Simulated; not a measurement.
Method: DFT PBE, scalar-relativistic, plane waves, PAW. All cells share a 420 eV cutoff and Γ-centred k meshes spaced at most about 0.3 Å⁻¹ (about 0.25 or finer for metals, 2π included). Spin is collinear in cells that carry moments; the others ran without spin or lost their moments.

These are static total energies at zero pressure.

Problem. Order these relaxed structures of Sr2AlO3 by energy, lowest first, with the energy over the lowest of them.
A.
(no moments)
```cif
data_structure
_symmetry_space_group_name_H-M 'P6mm'
_symmetry_Int_Tables_number 183
_cell_length_a 5.3101
_cell_length_b 5.3101
_cell_length_c 4.4880
_cell_angle_alpha 90.000
_cell_angle_beta 90.000
_cell_angle_gamma 120.000
_cell_volume 109.59
loop_
_atom_site_label
_atom_site_type_symbol
_atom_site_symmetry_multiplicity
_atom_site_Wyckoff_symbol
_atom_site_fract_x
_atom_site_fract_y
_atom_site_fract_z
_atom_site_occupancy
Sr1 Sr 2 b 0.33333 0.66667 0.03088 1
Al1 Al 1 a 0.00000 0.00000 0.56091 1
O1 O 2 b 0.33333 0.66667 0.53087 1
O2 O 1 a 0.00000 0.00000 0.96310 1
```

B.
(parallel moments up to 0.4 μB)
```cif
data_structure
_symmetry_space_group_name_H-M 'P6/mmm'
_symmetry_Int_Tables_number 191
_cell_length_a 6.4646
_cell_length_b 6.4646
_cell_length_c 3.3270
_cell_angle_alpha 90.000
_cell_angle_beta 90.000
_cell_angle_gamma 120.000
_cell_volume 120.41
loop_
_atom_site_label
_atom_site_type_symbol
_atom_site_symmetry_multiplicity
_atom_site_Wyckoff_symbol
_atom_site_fract_x
_atom_site_fract_y
_atom_site_fract_z
_atom_site_occupancy
Sr1 Sr 2 c 0.33333 0.66667 0.00000 1
Al1 Al 1 a 0.00000 0.00000 0.00000 1
O1 O 3 g 0.50000 0.00000 0.50000 1
```

C.
(parallel moments up to 0.3 μB)
```cif
data_structure
_symmetry_space_group_name_H-M 'P6/mmm'
_symmetry_Int_Tables_number 191
_cell_length_a 6.1412
_cell_length_b 6.1412
_cell_length_c 3.4659
_cell_angle_alpha 90.000
_cell_angle_beta 90.000
_cell_angle_gamma 120.000
_cell_volume 113.20
loop_
_atom_site_label
_atom_site_type_symbol
_atom_site_symmetry_multiplicity
_atom_site_Wyckoff_symbol
_atom_site_fract_x
_atom_site_fract_y
_atom_site_fract_z
_atom_site_occupancy
Sr1 Sr 2 c 0.33333 0.66667 0.00000 1
Al1 Al 1 b 0.00000 0.00000 0.50000 1
O1 O 3 g 0.50000 0.00000 0.50000 1
```

Solution. C (0 meV/atom), B (133 meV/atom), A (273 meV/atom). Forms: C P6/mmm; B P6/mmm; A P6mm. Counting O atoms around Al and Sr (those within 1.25 times the shortest such distance or 1.15 times the sum of covalent radii, 1.27 where that leaves under three; a plus sign parts nearer from farther groups; the shortest distance is added where it exceeds 1.18 times the sum of covalent radii): C has Sr 6, Al 6 from 3.1 Å; B has Sr 6, Al 12 from 3.6 Å; A has Sr 2+3, Al 1. All come from invented guesses. The lowest form computed isn't among them: it has Sr and Al ordered on rock salt sites, space group P-3m1 (No. 164), 14.0 Å³/atom and lies 0.68 eV/atom below the best shown.

In P6mm an odd number of electrons in the primitive cell allows no gap without spin; a larger cell or a magnetic state could open one. A magnetic state wasn't ruled out in cells without spin, among them P6mm. The magnetic state reached may not be the lowest. Cells relaxed within their symmetry can be saddle points. Some structure types and database cells were kept out of the candidates from the start, so a known form may be missing.
